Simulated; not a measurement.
# ThTe (CsCl type): other levels of theory at one geometry

One table from this session's results is given with a row withheld; the runs are named, their logs left out.

Method: DFT at several levels, plane waves, PAW.

## The structure to begin with

Symmetry: Pm-3m, No. 221, cubic system. Conventional cell: a = 3.850 Å, b = 3.850 Å, c = 3.850 Å, α = 90.00°, β = 90.00°, γ = 90.00°. Th (site symmetry m-3m) has 8 Te at 3.33 Å as nearest neighbours. Around Te (site symmetry m-3m) lie 8 Th at 3.33 Å.

As a file:

```
CELL_PARAMETERS angstrom
3.85034 0.00000 0.00000
0.00000 3.85034 0.00000
0.00000 0.00000 3.85034
ATOMIC_POSITIONS crystal
Th 0.00000 0.00000 0.00000
Te 0.50000 0.50000 0.50000
```

This cell comes from an earlier session at PBE: 28.541 Å³/atom at 0.01 GPa, on a 10×10×10 mesh, no gap.

Levels to run: PBE+SOC; r²SCAN; PBEsol; LDA; HSE06. Hardware: 2 threads of an x86-64 CPU, shared host.

The first run:

File input.yaml:

```yaml
crystal:
  lattice:
    - [3.8503425816, 0.0, 0.0]
    - [0.0, 3.8503425816, 0.0]
    - [0.0, 0.0, 3.8503425816]
  atoms:
    - { symbol: Th, position: [0.0, 0.0, 0.0] }
    - { symbol: Te, position: [0.5, 0.5, 0.5] }
basis:
  ecutwfc: 420
  ecutrho_ratio: 4
kpoints:
  mp_grid: { grid: [10, 10, 10] }
hamiltonian:
  xc: pbe
scf:
  occupations: { method: gaussian, width: 0.05 }
output:
  forces: true
  stress: true
  eigenvalues: true
  populations: true
  hubbard: { sites: [{ species: Th, l: f }] }
  dos: { projected: true, de: 0.02 }
  write_density: true
  write_potential: true
  elf: true
  volumetric_format: npy
magnetization:
  noncollinear: true
  spin_orbit: true
```

Started as:

```
dft run input.yaml --threads 2 --pin off --max-ram 2662MiB --backend cpu --events-out ev --progress --plain --runs-dir out
```

Steps of the session up to this table: PBE+SOC; r²SCAN; PBEsol; LDA; HSE06.

One table of the session follows, with a row left open; its other results are not shown here.

| level | pressure (GPa) |
| --- | --- |
| PBE | 0.0 |
| LDA | -5.1 |
| PBEsol | -3.6 |
| PBE+SOC | 0.0 |
| r²SCAN | ? |
| HSE06 | -1.3 |

Estimate the missing values for r²SCAN.

As computed: pressure (GPa): 0.8. In the column «pressure (GPa)» it is the highest.

The pressure runs from -5.1 GPa (LDA) to 0.8 GPa (r²SCAN); a negative pressure means that level wants a smaller cell, a positive one a larger cell. Total energies of different levels have different zeros and can't be compared.

To keep in mind: Warnings in the runs' records: stress scf threshold loose, filled band counts differ across k points, stress exchange threshold loose.

Wall-clock times with 2 atoms in the input: LDA single point, 1.1 s; PBEsol single point, 1.2 s; r2SCAN single point, 2.5 s; PBE single point with spin-orbit coupling, 6 s; PBE single point, 7.9 s; HSE06 single point, 29 s. They ran on 2 threads (processor not recorded). Each time covers all that its run computed. The program was a development build.
